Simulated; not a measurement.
# Li started on a Be site in zincblende BeSe, 64 atoms, charge +1

Computed with an electronic-structure code, DFT, PBEsol, PAW, plane waves.

Command:

```sh
dft run in.yaml --threads 8 --pin off --max-ram 118750MiB --runs-dir r --events-out ev --progress --plain --backend cuda --devices 0,
```

The input less its lattice and atoms (starting moments on atoms near the defect: 2 μB in all):

```yaml
crystal:
  symmetry: { detect: false }
kpoints:
  mp_grid: { grid: [1, 1, 1], shift: [0.25, 0.25, 0.25] }
hamiltonian:
  xc: pbesol
total_charge: 1
magnetization:
  spin_polarized: true
scf:
  occupations: { method: fermi_dirac, width: 0.01 }
relax:
  f_tol: 0.03
  max_steps: 80
  escape_saddle: false
  adjacent_minimum: "off"
output:
  forces: true
  eigenvalues: true
  populations: true
  charged_corrections: { epsilon: 7 }
```

Start:

```
Be Li Se
1.0
    10.25764    0.00000    0.00000
     0.00000   10.25764    0.00000
     0.00000    0.00000   10.25764
Be Li Se
31 1 32
Cartesian
  0.0263 0.0108 0.0099
  0.0288 10.2522 5.1300
  0.0210 5.1430 10.2515
  10.2534 5.1263 5.1475
  5.1285 10.2342 0.0270
  5.1584 0.0049 5.1182
  5.0906 5.1410 0.0265
  2.5732 2.5761 0.0279
  2.5736 2.5563 5.1513
  2.5431 7.6646 10.2384
  2.5585 7.7138 5.1228
  7.7161 2.5480 0.0287
  7.6691 2.5340 5.1046
  7.6524 7.6416 0.0027
  7.6798 7.6968 5.1232
  2.5664 10.2430 2.5553
  2.5224 10.2494 7.6875
  2.5702 5.1444 2.5691
  2.5463 5.1114 7.7196
  7.6862 10.2393 2.5520
  7.6793 0.0079 7.6829
  7.7079 5.1510 2.5841
  7.6695 5.1481 7.6997
  0.0200 2.5939 2.5873
  10.2560 2.5366 7.7005
  10.2485 7.7074 2.5577
  10.2243 7.6827 7.7042
  5.1270 2.5434 2.5306
  5.0870 2.5451 7.6681
  5.1142 7.7248 2.5620
  5.1552 7.7078 7.6895
  5.1374 5.1393 5.1345
  1.2947 1.2938 1.3042
  1.2964 1.3010 6.4201
  1.3196 6.4218 1.2759
  1.2641 6.4192 6.3971
  6.4245 1.3132 1.2909
  6.4091 1.2739 6.4052
  6.4381 6.3860 1.2506
  6.4207 6.3842 6.4186
  3.8242 3.8434 1.2726
  3.8433 3.8452 6.4016
  3.8781 9.0242 1.2920
  3.8641 8.9801 6.4217
  8.9910 3.8528 1.2809
  8.9724 3.8558 6.4241
  8.9952 8.9869 1.2600
  9.0015 8.9776 6.3440
  3.8302 1.2781 3.8257
  3.8474 1.2968 8.9874
  3.8417 6.4444 3.8767
  3.8817 6.4397 8.9466
  8.9639 1.2911 3.8411
  8.9788 1.2773 9.0015
  8.9756 6.4567 3.8780
  8.9577 6.3935 8.9474
  1.3099 3.8221 3.8201
  1.2996 3.8714 8.9933
  1.2603 8.9463 3.8410
  1.2870 8.9898 8.9817
  6.3866 3.8479 3.8453
  6.3976 3.8433 8.9779
  6.4215 8.9901 3.8397
  6.4137 8.9959 8.9837
```

Steps:

| step | energy less the first (eV) | largest force component (eV/Å) |
| --- | --- | --- |
| start | 0.000 | 1.093 |
| 1 | -0.620 | 0.286 |
| 2 | -0.724 | 0.103 |
| 3 | -0.734 | 0.024 |

A structure on the way, about -0.62 eV from the start:

```
Be Li Se
1.0
    10.25764    0.00000    0.00000
     0.00000   10.25764    0.00000
     0.00000    0.00000   10.25764
Be Li Se
31 1 32
Cartesian
  10.2492 10.2546 0.0025
  10.2514 10.2416 5.1512
  0.0110 5.1296 10.2536
  10.2502 5.1456 5.1552
  5.1234 10.2421 0.0047
  5.1476 10.2540 5.1349
  5.1366 5.1312 0.0026
  2.5862 2.5804 0.0228
  2.5463 2.5511 5.1481
  2.5375 7.6759 10.2477
  2.5569 7.7057 5.1051
  7.7016 2.5604 0.0052
  7.7054 2.5412 5.1146
  7.6711 7.6792 0.0117
  7.7257 7.6992 5.1413
  2.5879 0.0255 2.5529
  2.5464 10.2456 7.6918
  2.5386 5.1370 2.5494
  2.5532 5.0965 7.7248
  7.6960 10.2530 2.5779
  7.6694 0.0166 7.7121
  7.6995 5.1242 2.5438
  7.7088 5.1765 7.7057
  0.0238 2.5845 2.5777
  10.2493 2.5619 7.6785
  10.2545 7.7181 2.5862
  10.2498 7.6849 7.6976
  5.1505 2.5364 2.5401
  5.1042 2.5503 7.7142
  5.1033 7.7401 2.5565
  5.1305 7.7004 7.7043
  5.1416 5.1356 5.1209
  1.2806 1.2843 1.2677
  1.2710 1.2682 6.4165
  1.2651 6.4296 1.2742
  1.2998 6.4090 6.4159
  6.4278 1.2728 1.2669
  6.4104 1.2904 6.4122
  6.4077 6.4277 1.2803
  6.4662 6.4672 6.4524
  3.8623 3.8593 1.2812
  3.7928 3.7800 6.4544
  3.8350 8.9978 1.2554
  3.8425 8.9710 6.4040
  8.9985 3.8362 1.2688
  8.9686 3.8551 6.4063
  8.9750 8.9746 1.2894
  8.9744 8.9995 6.4343
  3.8573 1.2862 3.8565
  3.8297 1.2727 8.9873
  3.7861 6.4700 3.7656
  3.8480 6.4118 8.9758
  8.9998 1.2831 3.8378
  8.9829 1.2943 8.9715
  8.9684 6.4047 3.8304
  8.9925 6.4277 8.9897
  1.2712 3.8585 3.8541
  1.2778 3.8333 8.9866
  1.2898 9.0105 3.8298
  1.2748 8.9801 8.9731
  6.4706 3.7816 3.7762
  6.4303 3.8513 8.9564
  6.4251 8.9713 3.8521
  6.4063 8.9812 8.9829
```

End:

```
Be Li Se
1.0
    10.25764    0.00000    0.00000
     0.00000   10.25764    0.00000
     0.00000    0.00000   10.25764
Be Li Se
31 1 32
Direct
  0.00022 0.00040 0.00032
  0.99973 0.99985 0.50168
  0.99964 0.50160 0.99969
  0.00014 0.50011 0.49997
  0.50153 0.99982 0.99963
  0.49995 0.00027 0.50004
  0.50006 0.50009 0.00011
  0.25061 0.25066 0.00066
  0.24837 0.24851 0.50101
  0.25046 0.74980 0.99964
  0.24912 0.75172 0.50026
  0.74968 0.25068 0.99955
  0.75178 0.24934 0.50028
  0.75017 0.75031 0.99994
  0.75079 0.75080 0.50285
  0.25057 0.00112 0.25058
  0.25055 0.99990 0.74974
  0.24826 0.50123 0.24834
  0.24907 0.50024 0.75172
  0.74974 0.99992 0.25053
  0.75001 0.00009 0.75016
  0.75167 0.50044 0.24894
  0.75069 0.50313 0.75078
  0.00075 0.25076 0.25063
  0.99956 0.25073 0.74968
  0.99966 0.74998 0.25056
  0.99996 0.75044 0.75008
  0.50100 0.24850 0.24843
  0.50010 0.24943 0.75183
  0.50006 0.75211 0.24909
  0.50276 0.75086 0.75064
  0.50013 0.50010 0.49968
  0.12502 0.12531 0.12498
  0.12333 0.12358 0.62565
  0.12318 0.62585 0.12323
  0.12492 0.62528 0.62504
  0.62568 0.12340 0.12321
  0.62502 0.12527 0.62501
  0.62499 0.62536 0.12496
  0.63143 0.63160 0.63133
  0.37512 0.37544 0.12511
  0.36527 0.36554 0.63378
  0.37401 0.87686 0.12332
  0.37549 0.87501 0.62508
  0.87666 0.37427 0.12338
  0.87476 0.37573 0.62512
  0.87501 0.87516 0.12503
  0.87636 0.87660 0.62529
  0.37527 0.12529 0.37522
  0.37421 0.12365 0.87651
  0.36517 0.63424 0.36501
  0.37550 0.62531 0.87477
  0.87674 0.12358 0.37408
  0.87504 0.12519 0.87490
  0.87483 0.62533 0.37543
  0.87644 0.62559 0.87636
  0.12517 0.37545 0.37522
  0.12348 0.37422 0.87665
  0.12355 0.87687 0.37404
  0.12511 0.87526 0.87498
  0.63424 0.36516 0.36484
  0.62518 0.37578 0.87482
  0.62517 0.87500 0.37546
  0.62539 0.87648 0.87631
```

Self-consistency was reached.

Time: 7.6 s of wall time on one NVIDIA GB300 with 8 processor threads, on a host shared with other runs; peak host memory 1.9 GiB.

(1) How much energy did the relaxation gain, and which atom moved most?

The moment started at 2 μB and ended at 2.0 μB; no other spin state is shown. The one k point has no symmetry partners, which can distort the end along one axis.

Answers

(1) 0.73 eV in 3 steps, from a start with small random displacements; atom 61 (Se) moved 0.19 Å, the median atom 0.03 Å (drift of the whole cell removed).
